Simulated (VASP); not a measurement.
Runs of VASP 6.6.1 on LaAg. It takes space group Pm-3m (No. 221, cubic). The conventional cell has a = 3.831 Å, b = 3.831 Å, c = 3.831 Å, α = 90.00°, β = 90.00°, γ = 90.00°. La (site symmetry m-3m) has 8 Ag at 3.32 Å as nearest neighbours. Ag (site symmetry m-3m) is surrounded by 8 La at 3.32 Å. The cell comes from a database or a generator and needn't be the stable form of this composition.

| task | cell | k mesh | cutoff (eV) | smearing | gap on the mesh (eV) | pressure (GPa) |
| --- | --- | --- | --- | --- | --- | --- |
| single point | Pm-3m, 28.1 Å³/atom | 12 × 12 × 12 | 520 | gaussian 0.15 eV | none | 0.0 |
| single point | Pm-3m, 26.84 Å³/atom | 6 × 6 × 6 | 520 | gaussian 0.1 eV | none | (a) |
| relaxation of cell and atoms | relaxed | 12 × 12 × 12 | 600 | gaussian 0.1 eV | none | 0.0 |
| single point | Pm-3m, 28.1 Å³/atom | 12 × 12 × 12 | 520 | gaussian 0.1 eV | none | -0.1 |

Alike in all rows: level PBE; potentials or basis VASP PAW PBE potentials, release 64 (La, Ag); no spin polarisation.

Task: Fill in the values left out.

Result: (a) 3.0.

A k mesh can miss the band edges, and the runs leave out spin-orbit coupling on Ag, La.

A gap of «none» marks a metal or a gap under the smearing width.

Wall times with 2 atoms in the input: PBE single point (3 runs), 31 to 36 s each; PBE cell relaxation, 79 s. They ran on one MPI rank of Intel Xeon 6975P-C (Granite Rapids). Launch command: `mpirun -np 1 vasp_std > vasp.out`. This isn't a like-for-like benchmark. The hosts were shared, so the times are rough.
